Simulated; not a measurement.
Zincblende GaSb, relaxed with r2SCAN in a PAW code. It is cubic, F-43m (No. 216); conventional cell a = 6.132 Å, 28.82 Å³ an atom. Around Ga lie 4 Sb at 2.66 Å; around Sb lie 4 Ga at 2.66 Å.

The axes x, y and z are those of this cell:
```
Ga Sb
1.0
     0.00000    3.06588    3.06588
     3.06588    0.00000    3.06588
     3.06588    3.06588    0.00000
Ga Sb
1 1
Direct
  0.00000 0.00000 0.00000
  0.25000 0.25000 0.25000
```

Unstrained: With r2SCAN the gap is 0.414 eV and direct, at Γ. HSE06 gives a direct gap of 0.772 eV at Γ. Meshes: r2SCAN 8×8×8, HSE06 6×6×6. Strains are changes of length per length. After each strain the atoms were relaxed again with r2SCAN within the symmetry that the strain leaves, so tilts or polar shifts that break it weren't tested; points keep the names that they have in the unstrained zone. No spin polarisation and no zero-point or thermal motion.

Q: Apply biaxial -1.95 % in x and y, z held. How far does the gap move, against the unstrained cell?

A: r2SCAN: the gap goes from 0.414 to 0.671 eV (+0.257 eV); with r2SCAN the top three valence levels at Γ, degenerate before, become 2+1 from the top over 128 meV. HSE06: the gap goes from 0.772 to 1.051 eV (+0.279 eV). The r2SCAN energy rises by 8.9 meV an atom.

Q: One strain changed the r2SCAN stress by xx -1.51, yy -1.51, zz -1.51, xy -0.87, xz -0.87, yz -0.87 GPa (compression positive) and the gap by -0.309 eV (r2SCAN), -0.344 eV (HSE06). Which kind of strain was it, and roughly how large?

A: Uniaxial +3.16 % along [111], other directions held. The pattern of the stress gives the kind; the size needs the stiffness, so it is an estimate.

Q: Apply isotropic +3.27 % on every length. How far does the gap move, against the unstrained cell?

A: r2SCAN: gap 0.41 before, 0 after (eV); it has closed. The r2SCAN energy rises by 40.5 meV an atom.

Spin-orbit coupling is left out, which matters wherever the heavy atoms make up the band edges.

The meshes of the hybrids are coarse, so their gaps aren't converged to the digits shown.

The splittings at Γ are without spin-orbit coupling, which regroups them where it is of like size or larger.

Wall-clock times with 2 atoms in the input: r2SCAN single point (4 runs), 2.4 to 3.6 s each; HSE06 single point (3 runs), 38 to 46 s each. They ran on 4 threads of Arm Neoverse V2 (where recorded). Launch command of the longest: `dft run input.yaml --threads 4 --pin off --max-ram 3686MiB --backend cpu --events-out ev --progress --plain --runs-dir out`. The times give a sense of scale, and aren't a controlled comparison. Some hosts were shared, and the program was a development build.
